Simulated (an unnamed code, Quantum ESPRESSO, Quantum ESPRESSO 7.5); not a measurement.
# Charging 1T-GeCl2, 1 layer

Aim: potential against charge for 1T-GeCl2, 1 layer facing a metal electrode, and the capacitance that follows.

Main program and level: Quantum ESPRESSO 7.5; plane-wave DFT, PBE, GBRV ultrasoft pseudopotentials (geometry by the unnamed code with PAW datasets; geometry under PBE).

## 1. The structure

The cell holds 3 atoms: 2 Cl and 1 Ge. Cell: a = 3.039 Å, b = 3.039 Å, c = 18.588 Å, α = 90.0°, β = 90.0°, γ = 120.0°. It derives from GeCl2. Vacuum lies along c.

This sheet is a model structure: its symmetry is held, and its stability is not tested here.

## 2. Geometry from the unnamed code

A relaxation in the unnamed code fixes the structure of this slab for the runs on it.

File input.yaml:

```yaml
crystal:
  lattice:
    - [3.03854, 0.0, 0.0]
    - [-1.51927, 2.6314528304, 0.0]
    - [0.0, 0.0, 18.5883005154]
  atoms:
    - { symbol: Cl, position: [0.6666666667, 0.3333333333, 0.4303782368] }
    - { symbol: Ge, position: [0.0, 0.0, 0.5] }
    - { symbol: Cl, position: [0.3333333333, 0.6666666667, 0.5696217632] }
kpoints:
  mp_grid: { grid: [12, 12, 1] }
hamiltonian:
  xc: pbe
scf:
  occupations: { method: fermi_dirac, width: 0.05 }
  convergence: { dr2_threshold: 1.0e-08 }
efield:
  axis: 3
  dipole_correction: true
  ramp_position: 0.97
  ramp_width: 0.04
relax:
  f_tol: 0.01
  cell: { fix: [c, alpha, beta] }
output:
  write_potential: true
  write_density: true
  volumetric_format: npy
```

Launch:

```sh
dft run input.yaml --threads 4 --pin off --max-ram 8192MiB --backend cpu --events-out ev --progress --plain --runs-dir out
```

Numbers of over 12 decimals in the logs are rounded to 6 here.

The program printed:

```text
Warning: relax.cell: scf.convergence.dr2_threshold = 1e-8 eV is looser than the 3e-10 eV advised for a relaxation that steers and ends on the stress (1e-10 eV for each atom of the cell: 3). What an SCF threshold leaves in a stress goes as its square root, and in the free energy as the threshold itself, and one threshold admits the most on a small cell: [figures from the program's tests cut] Set scf.convergence.dr2_threshold to 3e-10 eV or tighter. The threshold is an SCF's pass mark: one that does not reach it within its budget of iterations ends unconverged, or closes short of it on a stop that the run arms, and scf.convergence.dr2_threshold's page says what that costs each kind of run
Engine: dft, aarch64-unknown-linux-gnu
Pseudopotentials: kind: paw
Pseudopotential: Cl, paw, valence charge 7, recommended cutoff 420 eV (normal), Cl.paw
Pseudopotential: Ge, paw, valence charge 14, recommended cutoff 420 eV (normal), Ge.paw
Functional definition: PBE
  parameter kappa = 0.804
  parameter beta = 0.066725
  exchange = pbe_x(kappa = kappa, mu = beta*pi^2/3)
  correlation = pbe_c(beta = beta)
Crystal: 3 atoms, lattice volume = 148.628 Å³
Basis set: ecut = 420 eV, 2871 PW (Γ), exchange–correlation on 48×48×250 points (8 copies of the dense FFT grid, shifted against one another)
Bands: 18, of which v1, the nominal top of the filled ones, is band 14 counted from 1 (13 counted from 0)
Symmetry: 6 space group operations
k-points: 19 of 144 (time reversal used)
Non-local potential: Cl, projectors of the file, l = 0: 2, l = 1: 2, l = 2: 2
Non-local potential: Ge, projectors of the file, l = 0: 2, l = 1: 2, l = 2: 3, l = 3: 1
PAW form: soft (Blöchl's): semilocal exchange-correlation on the pseudo side does not see the compensation charge
PAW one-centre angular grid: Cl, 110 points (default); XC on 64 Gauss nodes
PAW one-centre angular grid: Ge, 590 points (default); XC on 64 Gauss nodes
Initial density: superposition of atomic densities (neutral atoms: chi_scale 0, normalization atom), corrected by the library's trained network
Initial wavefunctions: pseudopotential atomic-orbital guess
Functional: x = pbe(κ = 0.804, μ = 0.219515), c = pbe(β = 0.066725)
SCF iter   1: F=—  HF=-6449.732860 eV  |F-HF|=—  |Δ(HF+E_count)|=         —  Δρ=5.25e-3  dr2=7.75e-2  ethr=1.77e-3  p=-0.000 e·Å  D=-3.09e-4 V/Å  ΔV_dip=0.01 eV  dr2_dipole=9.16e-7  V_vac-E_F(+/−)=1.34/1.34 eV  ⟨swp⟩=10.1  Hψ=2324  notcnv=0
efield: sawtooth ramp at fractional position 0.9700 (set: `efield.ramp_position`, or a place that a band, a saddle search or an elastic batch's reference lends), width 0.0400; the density the first Hamiltonian is built on has a dipole p = -0.000 e·Å; the dipole correction subtracts the counter field D = -3.09e-4 V/Å, which shifts the + side's vacuum level by +0.01 eV against the − side's; the planar-averaged density in the ramp window peaks in size at 3.5e-5 e/Å³
preconditioner: auto → none  [insulator: Δε(μ)=0.805 eV  Ē_g=19.138 eV  σ=0.050 eV  W_gap=1.00  n_scr=12 (ndim 8)  ℏωp=16.1 eV  f_vac=0.680  D(μ)=0.00/eV (n_scr^D=0)  ε∞_Penn≈1.7]
SCF iter   2: F=—  HF=-6449.717902 eV  |F-HF|=—  |Δ(HF+E_count)|=   1.50e-2  Δρ=3.51e-3  dr2=3.25e-2  ethr=2.77e-4  p=0.000 e·Å  D=4.38e-4 V/Å  ΔV_dip=-0.01 eV  dr2_dipole=1.29e-5  V_vac-E_F(+/−)=2.09/2.10 eV  ⟨swp⟩=4.0  Hψ=1022  notcnv=0
SCF iter   3: F=—  HF=-6449.711127 eV  |F-HF|=—  |Δ(HF+E_count)|=   6.78e-3  Δρ=1.88e-3  dr2=3.63e-3  ethr=1.16e-4  p=-0.001 e·Å  D=-1.35e-3 V/Å  ΔV_dip=0.03 eV  dr2_dipole=7.83e-5  V_vac-E_F(+/−)=1.88/1.86 eV  ⟨swp⟩=2.5  Hψ=536  notcnv=0
SCF iter   4: F=—  HF=-6449.711931 eV  |F-HF|=—  |Δ(HF+E_count)|=   8.04e-4  Δρ=9.29e-4  dr2=7.59e-3  ethr=1.30e-5  p=0.005 e·Å  D=6.43e-3 V/Å  ΔV_dip=-0.12 eV  dr2_dipole=1.96e-3  V_vac-E_F(+/−)=1.92/2.04 eV  ⟨swp⟩=3.5  Hψ=760  notcnv=0  recentre
SCF iter   5: F=—  HF=-6449.711669 eV  |F-HF|=—  |Δ(HF+E_count)|=   2.62e-4  Δρ=7.59e-4  dr2=5.07e-3  ethr=1.30e-5  p=-0.004 e·Å  D=-5.34e-3 V/Å  ΔV_dip=0.10 eV  dr2_dipole=1.32e-3  V_vac-E_F(+/−)=2.04/1.94 eV  ⟨swp⟩=2.3  Hψ=511  notcnv=0
SCF iter   6: F=—  HF=-6449.711231 eV  |F-HF|=—  |Δ(HF+E_count)|=   4.38e-4  Δρ=1.24e-4  dr2=2.16e-5  ethr=1.30e-5  p=-0.000 e·Å  D=-2.19e-4 V/Å  ΔV_dip=0.00 eV  dr2_dipole=1.98e-6  V_vac-E_F(+/−)=2.02/2.01 eV  ⟨swp⟩=1.9  Hψ=416  notcnv=0
SCF iter   7: F=—  HF=-6449.711228 eV  |F-HF|=—  |Δ(HF+E_count)|=   3.00e-6  Δρ=3.30e-5  dr2=2.94e-6  ethr=7.72e-8  p=0.000 e·Å  D=9.48e-5 V/Å  ΔV_dip=-0.00 eV  dr2_dipole=1.28e-11  V_vac-E_F(+/−)=2.02/2.03 eV  ⟨swp⟩=3.6  Hψ=768  notcnv=0
SCF iter   8: F=—  HF=-6449.711203 eV  |F-HF|=—  |Δ(HF+E_count)|=   2.41e-5  Δρ=1.12e-5  dr2=1.90e-7  ethr=1.05e-8  p=0.000 e·Å  D=3.26e-5 V/Å  ΔV_dip=-0.00 eV  dr2_dipole=2.30e-9  V_vac-E_F(+/−)=2.02/2.02 eV  ⟨swp⟩=2.0  Hψ=459  notcnv=0
SCF iter   9: F=—  HF=-6449.711203 eV  |F-HF|=—  |Δ(HF+E_count)|=   1.27e-8  Δρ=3.10e-6  dr2=1.54e-8  ethr=6.80e-10  p=0.000 e·Å  D=2.16e-5 V/Å  ΔV_dip=-0.00 eV  dr2_dipole=9.92e-10  V_vac-E_F(+/−)=2.02/2.02 eV  ⟨swp⟩=2.5  Hψ=615  notcnv=0
SCF iter  10: F=-6449.711203 eV  HF=-6449.711203 eV  |F-HF|=1.36e-10  |Δ(HF+E_count)|=  6.88e-10  Δρ=9.32e-7  dr2=8.71e-10  ethr=3.57e-11  p=-0.000 e·Å  D=-3.16e-6 V/Å  ΔV_dip=0.00 eV  dr2_dipole=1.47e-11  V_vac-E_F(+/−)=2.02/2.02 eV  ⟨swp⟩=10.2  Hψ=2523  notcnv=0
SCF 1 converged in 10 iterations: F = -6449.711203 eV  dr2 = 8.71e-10
  greatest PAW one-centre occupation: 0.999 electrons in one spin orbital (limit 2), on the Ge atom at site 1 (counted from 0), in its partial waves of l = 2
relax step   1: F+E_penalty+E_count = -6449.71120348 eV  Δ(F+E_penalty+E_count) = +0.000e0 eV  max|allowed force component| = 7.425e0 eV/Å  Δτ_max = 0.0000 Å  P = +25.429 GPa  Ω = 148.628 Å³  fix = [c, alpha, beta]  reactions: c +20.717 GPa  (10 SCF iters, accepted)
Crystal: 3 atoms, lattice volume = 163.318 Å³
Basis set: ecut = 420 eV, 3231 PW (Γ), exchange–correlation on 48×48×250 points (8 copies of the dense FFT grid, shifted against one another)
Initial density: handed on by an earlier stage of this run
Initial wavefunctions: those handed on with the density
iter 1 solved again at ethr=9.14e-4 eV; its pass at ethr=3.10e-3 eV (dr2=2.56e-1 eV) is discarded
SCF iter   1: F=—  HF=-6453.552700 eV  |F-HF|=—  |Δ(HF+E_count)|=         —  Δρ=7.70e-3  dr2=2.57e-1  ethr=9.14e-4  p=-0.000 e·Å  D=-3.13e-6 V/Å  ΔV_dip=0.00 eV  dr2_dipole=7.84e-12  V_vac-E_F(+/−)=2.76/2.76 eV  ⟨swp⟩=1.1  Hψ=2418  notcnv=0
[...]
relax step  10: F+E_penalty+E_count = -6456.28622739 eV  Δ(F+E_penalty+E_count) = -2.484e-2 eV  max|allowed force component| = 6.076e-2 eV/Å  Δτ_max = 0.0700 Å  P = -0.170 GPa  Ω = 253.048 Å³  energy of the carried Pulay correction = -1.188e-3 eV  fix = [c, alpha, beta]  reactions: c -0.113 GPa  (8 SCF iters, accepted)
relax step  11: F+E_penalty+E_count = -6456.28783602 eV  Δ(F+E_penalty+E_count) = -1.609e-3 eV  max|allowed force component| = 5.374e-2 eV/Å  Δτ_max = 0.0120 Å  P = +0.073 GPa  Ω = 249.979 Å³  energy of the carried Pulay correction = -1.053e-3 eV  fix = [c, alpha, beta]  reactions: c +0.102 GPa  (7 SCF iters, accepted)
relax step  12: F+E_penalty+E_count = -6456.28847993 eV  Δ(F+E_penalty+E_count) = -6.439e-4 eV  max|allowed force component| = 1.120e-3 eV/Å  Δτ_max = 0.0123 Å  P = -0.002 GPa  Ω = 249.724 Å³  energy of the carried Pulay correction = -1.041e-3 eV  fix = [c, alpha, beta]  reactions: c +0.004 GPa  (6 SCF iters, accepted)
Basis set: ecut = 420 eV, 4959 PW (Γ), exchange–correlation on 54×54×250 points (8 copies of the dense FFT grid, shifted against one another)
iter 1 solved again at ethr=3.95e-7 eV; its pass at ethr=3.10e-3 eV (dr2=1.11e-4 eV) is discarded
SCF iter   1: F=—  HF=-6456.257328 eV  |F-HF|=—  |Δ(HF+E_count)|=         —  Δρ=8.11e-4  dr2=5.11e-5  ethr=3.95e-7  p=-0.000 e·Å  D=-3.74e-7 V/Å  ΔV_dip=0.00 eV  dr2_dipole=1.71e-9  V_vac-E_F(+/−)=5.66/5.66 eV  ⟨swp⟩=3.1  Hψ=2859  notcnv=0
efield: sawtooth ramp at fractional position 0.9700 (set: `efield.ramp_position`, or a place that a band, a saddle search or an elastic batch's reference lends), width 0.0400; the density the first Hamiltonian is built on has a dipole p = -0.000 e·Å; the dipole correction subtracts the counter field D = -3.74e-7 V/Å, which shifts the + side's vacuum level by +0.00 eV against the − side's; the planar-averaged density in the ramp window peaks in size at 8.3e-6 e/Å³
preconditioner: auto → Resta (q_TF=auto, 1.895 Å⁻¹)  ε∞=1.9  [insulator: Δε(μ)=2.620 eV  Ē_g=10.327 eV  σ=0.050 eV  W_gap=1.00  n_scr=28 (ndim 8)  ℏωp=10.0 eV  f_vac=0.673  D(μ)=0.00/eV (n_scr^D=0)  ε∞_Penn≈1.9  vacuum switching on, ρ_ref=7.7e-3 e/Å³]
SCF iter   2: F=—  HF=-6456.279376 eV  |F-HF|=—  |Δ(HF+E_count)|=   2.20e-2  Δρ=4.08e-4  dr2=1.52e-5  ethr=1.82e-7  p=-0.000 e·Å  D=-1.38e-5 V/Å  ΔV_dip=0.00 eV  dr2_dipole=1.70e-9  V_vac-E_F(+/−)=5.67/5.67 eV  ⟨swp⟩=2.2  Hψ=592  notcnv=0
SCF iter   3: F=—  HF=-6456.287417 eV  |F-HF|=—  |Δ(HF+E_count)|=   8.04e-3  Δρ=1.68e-4  dr2=2.21e-6  ethr=5.44e-8  p=0.000 e·Å  D=1.89e-6 V/Å  ΔV_dip=-0.00 eV  dr2_dipole=2.98e-9  V_vac-E_F(+/−)=5.66/5.66 eV  ⟨swp⟩=2.2  Hψ=584  notcnv=0
SCF iter   4: F=—  HF=-6456.289508 eV  |F-HF|=—  |Δ(HF+E_count)|=   2.09e-3  Δρ=1.57e-5  dr2=1.72e-7  ethr=7.88e-9  p=-0.000 e·Å  D=-3.03e-5 V/Å  ΔV_dip=0.00 eV  dr2_dipole=2.09e-8  V_vac-E_F(+/−)=5.66/5.66 eV  ⟨swp⟩=3.2  Hψ=820  notcnv=0
SCF iter   5: F=—  HF=-6456.289543 eV  |F-HF|=—  |Δ(HF+E_count)|=   3.45e-5  Δρ=6.01e-6  dr2=3.67e-7  ethr=6.15e-10  p=0.000 e·Å  D=3.72e-5 V/Å  ΔV_dip=-0.00 eV  dr2_dipole=7.52e-8  V_vac-E_F(+/−)=5.66/5.66 eV  ⟨swp⟩=2.1  Hψ=620  notcnv=0
SCF iter   6: F=—  HF=-6456.289544 eV  |F-HF|=—  |Δ(HF+E_count)|=   1.03e-6  Δρ=1.81e-6  dr2=2.54e-8  ethr=6.15e-10  p=-0.000 e·Å  D=-1.80e-5 V/Å  ΔV_dip=0.00 eV  dr2_dipole=4.58e-9  V_vac-E_F(+/−)=5.66/5.66 eV  ⟨swp⟩=2.1  Hψ=430  notcnv=0
SCF iter   7: F=-6456.289544 eV  HF=-6456.289544 eV  |F-HF|=1.02e-8  |Δ(HF+E_count)|=   1.97e-8  Δρ=5.29e-7  dr2=1.11e-9  ethr=3.57e-11  p=-0.000 e·Å  D=-7.39e-6 V/Å  ΔV_dip=0.00 eV  dr2_dipole=7.06e-12  V_vac-E_F(+/−)=5.66/5.66 eV  ⟨swp⟩=10.8  Hψ=2288  notcnv=0
SCF 13 converged in 7 iterations: F = -6456.289544 eV  dr2 = 1.11e-9
relax step  13: F+E_penalty+E_count = -6456.28954401 eV  Δ(F+E_penalty+E_count) = -1.064e-3 eV  max|allowed force component| = 9.021e-4 eV/Å  Δτ_max = 0.0000 Å  P = +0.002 GPa  Ω = 249.724 Å³  fix = [c, alpha, beta]  reactions: c +0.002 GPa  stress off target by 2.47e-3 GPa on what of the cell is left free  SCF on the basis re-selected at this cell (its energy is not comparable with the rows above)  (7 SCF iters)
basis re-selected at this cell: Δ(F+E_penalty+E_count) = -1.064e-3 eV, ΔP = +0.004 GPa vs the last step (what re-selecting the basis moved, of the pressure what is left beyond the Pulay correction that the steps carried, after the strain that the cell walked since its last selection, with what the two solves' SCF thresholds leave and, on support functions, any second-order correction that the steps lacked; it is no measure of the basis error at this ecutwfc). The dense FFT grid was sized anew with the basis: this SCF ran on 27×27×125 points, the steps before it on 25×25×125, so part of this shift can come from that change (see relax.cell in the input reference). [rest of the remark cut]
WARN: The input density's exchange-correlation potential varies sharply where the density is thin. Do not read a vacuum level from v_tot or v_xc, or from such a field of the output density. On a cell that repeats whose density bears no net charge and no dipole along the vacuum's axis use v_es (v_loc + v_h of the components); under efield.dipole_correction with no amplitude use v_es + v_field, which holds any external [...]
SCF converged after 7 iterations
Free energy (F): -6456.289544 eV
Harris-Foulkes:  -6456.289544 eV  (|F-HF|=1.02e-8)
Internal energy: -6456.289544 eV  (E = F + TS)
E sigma→0 (E₀):  -6456.289544 eV
Fermi energy:    -2.543080 eV
Dipole field:    D = -0.000004 V/Å  (p = -0.000006 e·Å, saw-weighted, corrected)
Work function:   Φ+ = 5.6632 eV   Φ− = 5.6632 eV
Levels:          The Fermi level and band energies are counted from a zero that moves with the ramp; work functions are not
--- Per-component energies (eV) ---
  E_band       = -441.830560
  E_kinetic    = 428.135763
  E_local      = -13090.605508  (includes V_loc(G=0)·N_el)
  E_nonlocal   = 468.156038
  E_hartree    = 6174.714639
  E_xc         = -288.241773
  E_vxc        = -306.060659  (∫ρ·V_xc dr)
  E_paw        = -3329.785786  (= ΣΔE_a)
  E_vpaw       = -290.885202  (= ΣTr[D̂ρ^β])
  E_aug_tail   = 0.000499  (compensation charges beyond the density's cutoff)
  E_efield     = 0.000000  (sawtooth field / dipole correction)
  E_vefield    = 0.000022  (∫n·V_field dr)
  E_ewald      = 3181.336584
  E_smearing   = -0.000000  (= −TS)
  E_closure    = -0.000000  (closes the sum)
  Σ components = -6456.289544   (vs F -6456.289544, Δ=0.00e0)
--- Forces (eV/Å), atoms counted from 1 ---
  atom   1  Cl     0.00000000     0.00000000    -0.00088095
  atom   2  Ge     0.00000000     0.00000000    -0.00002092
  atom   3  Cl    -0.00000000    -0.00000000     0.00090227
  max |Σ_I F_I| component: 4.04e-7 eV/Å
--- Stress (GPa, compression-positive) ---
        0.002474       0.000000       0.000000
        0.000000       0.002474       0.000000
       -0.000000       0.000000       0.001758
  P = ⅓ Tr σ = 0.0022 GPa (0.022 kbar)
--- Band table (eV; the first three rows and the last of 19) ---
  k-point 0: bands = [... 10 lower, -5.6058, -5.6058, -5.5605, -4.5592, -1.2970, 0.1210, 0.1210, 2.6111]
  k-point 1: bands = [... 10 lower, -5.6949, -5.5515, -5.5240, -4.3716, -1.0870, 0.0597, 0.1941, 2.7356]
  k-point 2: bands = [... 10 lower, -5.9700, -5.5422, -5.4829, -4.1323, -0.6950, 0.1056, 0.3794, 3.0153]
  k-point 18: bands = [... 10 lower, -6.9655, -5.6184, -5.6184, -3.9144, 0.7392, 0.7392, 1.0918, 4.7986]
--- Relaxed structure (11 steps of the walk, 11 accepted, 2 SCFs on fresh bases) ---
  F+E_penalty+E_count = -6456.28954401 eV   max|allowed force component| = 9.021e-4 eV/Å   (the final SCF, on the basis selected at the relaxed cell)
  cell:  # Å, volume = 249.7244 Å³
    - [3.938631, 0, 0]
    - [-1.969316, 3.410955, 0]
    - [0, 0, 18.5883005154]
  atoms:
    - { symbol: Cl, position: [0.666667, 0.333333, 0.420885] }
    - { symbol: Ge, position: [0, 0, 0.500000] }
    - { symbol: Cl, position: [0.333333, 0.666667, 0.579115] }
```

Wall time 17 s (4 threads of Arm Neoverse V2, shared host); peak memory 0.51 GiB; 63 s of CPU time.

Relaxation path:

| step | energy less that of the first step (eV) | largest force component (eV/Å) | pressure (GPa) | volume (Å³) |
| --- | --- | --- | --- | --- |
| 1 | 0.0000 | 7.4251 | 25.43 | 148.63 |
| 2 | -3.7983 | 3.9071 | 13.34 | 163.32 |
| 3 | -5.6305 | 1.0937 | 5.21 | 178.80 |
| 4 | -6.1129 | 0.3680 | 2.47 | 195.03 |
| 5 | -6.3264 | 0.0633 | 0.75 | 212.09 |
| 6 | -6.3596 | 0.0038 | -0.14 | 223.50 |
| 7 | -6.3599 | 0.0002 | -0.06 | 222.50 |
| 8* | -6.4890 | 0.0003 | 0.76 | 222.50 |
| 9 | -6.5502 | 0.0145 | 0.37 | 234.03 |
| 10 | -6.5750 | 0.0608 | -0.17 | 253.05 |
| 11 | -6.5766 | 0.0537 | 0.07 | 249.98 |
| 12 | -6.5773 | 0.0011 | 0.00 | 249.72 |
| 13* | -6.5783 | 0.0009 | 0.00 | 249.72 |

Relaxation steps marked * repeat the geometry before them on a plane-wave basis chosen anew for their cell, so energy and pressure can jump there.

```csv
cell as run,before,after,change
a (Å),3.039,3.939,+29.6 %
b (Å),3.039,3.939,+29.6 %
```

The atoms that moved most (Å, along periodic axes as changes of fractional coordinates times the final cell, across vacuum about the mean position):

```
atom     dx     dy      dz  length
 Cl1  0.000  0.000  -0.176   0.176
 Cl3  0.000  0.000   0.176   0.176
```

The relaxed structure:

```xyz
3
Lattice="3.9386 0.0000 0.0000 -1.9693 3.4110 0.0000 0.0000 0.0000 18.5883" Properties=species:S:1:pos:R:3
Cl    1.9693    1.1370    7.8235
Ge    0.0000    0.0000    9.2942
Cl    0.0000    2.2740   10.7648
```

Read from the output:

```
free energy                                                      : -6456.2895 eV
Fermi energy                                                     : -2.543 eV
gap by band count                                                : 2.617 eV
symmetry operations                                              : 6
dipole along the normal                                          : -5.78e-6 e·Å
vacuum level at the upper face over a Fermi level inside the gap : 5.663 eV
vacuum level at the lower face over a Fermi level inside the gap : 5.663 eV
```

(Part 1 of 5 ends here.)

[Logs are printed without paths, hosts, clocks, repeated set-up lines and the standing remarks that a program may print on its own settings, such as how far it seeks lower states.]

[Hosts, paths, dates, database ids (printed as entryN), source tags and the programs' standing remarks are cut or masked in the printed files.]

[Maps of the electrostatic potential energy from the unnamed code leave out the sawtooth potential of an applied field or a dipole correction, so their vacuum need not be flat; planar profiles and work functions include it.]
